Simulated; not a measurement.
Method: DFT PBE, scalar-relativistic, plane waves, PAW. All cells share a 420 eV cutoff and Γ-centred k meshes spaced about 0.3 Å⁻¹ or finer (0.25 for metals, 2π included). These runs have no spin polarisation.

Temperature and zero-point effects are left out.

Two relaxed structures of NaHf3NbBi3:

A.

```
CELL_PARAMETERS angstrom
3.38265 1.95297 4.81392
-3.38265 1.95297 4.81392
0.00000 -3.90595 4.81392
ATOMIC_POSITIONS crystal
Na 0.00000 0.00000 0.00000
Hf 0.50000 0.50000 0.00000
Hf 0.00000 0.50000 0.50000
Hf 0.50000 0.00000 0.50000
Nb 0.50000 0.50000 0.50000
Bi 0.00000 0.00000 0.50000
Bi 0.50000 0.00000 0.00000
Bi 0.00000 0.50000 0.00000
```

B.

```
CELL_PARAMETERS angstrom
3.23849 1.86974 5.30496
-3.23849 1.86974 5.30496
0.00000 -3.73949 5.30496
ATOMIC_POSITIONS crystal
Na 0.50000 0.50000 0.50000
Hf 0.50000 0.50000 0.00000
Hf 0.00000 0.50000 0.50000
Hf 0.50000 0.00000 0.50000
Nb 0.00000 0.00000 0.00000
Bi 0.00000 0.00000 0.50000
Bi 0.50000 0.00000 0.00000
Bi 0.00000 0.50000 0.00000
```

Question: Which arrangement of the elements on these sites is preferred, and by what margin?

Answer: A is lower, by 192 meV/atom. The two share one framework of sites and differ in which element sits where. A has space group R-3m (No. 166), 23.9 Å³/atom and no gap on its mesh; B has space group R-3m (No. 166), 24.1 Å³/atom and no gap. Counting all near atoms (those within 1.25 times the shortest distance at each site), A and B both have Na 12, Hf 12, Nb 12, Bi 12. Even the lower one lies +0.17 eV/atom against the reference forms of the elements (uncorrected), so neither is stable at this level. In A, Na has 6 Bi at 3.10 Å and 6 Hf at 3.38 Å; around Hf lie 2 Nb at 3.10 Å, 4 Bi at 3.10 Å, 4 Hf at 3.38 Å and 2 Na at 3.38 Å; around Nb lie 6 Hf at 3.10 Å and 6 Bi at 3.38 Å; around Bi lie 2 Na at 3.10 Å, 4 Hf at 3.10 Å, 4 Bi at 3.38 Å and 2 Nb at 3.38 Å. In B, around Na lie 6 Bi at 3.24 Å and 6 Hf at 3.25 Å; Hf has 2 Nb at 3.24 Å, 4 Hf at 3.24 Å, 2 Na at 3.25 Å and 4 Bi at 3.25 Å; around Nb lie 6 Hf at 3.24 Å and 6 Bi at 3.25 Å; Bi has 2 Na at 3.24 Å, 4 Bi at 3.24 Å, 2 Nb at 3.25 Å and 4 Hf at 3.25 Å. Both come from trial cells of a structure search.

These runs have no spin–orbit coupling, which can matter for Bi and Hf. Trial moments fell under 0.15 μB along the way in R-3m; another start might hold them. Cells relaxed within their symmetry can be saddle points.

Wall time of the runs, where recorded: PBE single point (2 runs, 8 atoms), 33 to 46 s each on one thread; PBE cell relaxation (2 runs, 8 atoms), 3.2 to 3.9 min each on one thread; PBE phonon run, 12 min on 3 threads. They ran on Arm Neoverse V1. Launch command of the longest: `dft run input.yaml --threads 3 --pin off --max-ram 7680MiB --backend cpu --events-out ev --progress --plain --runs-dir out`. The times give a sense of scale, and aren't a controlled comparison. The hosts were shared with other jobs. The program was a development build.
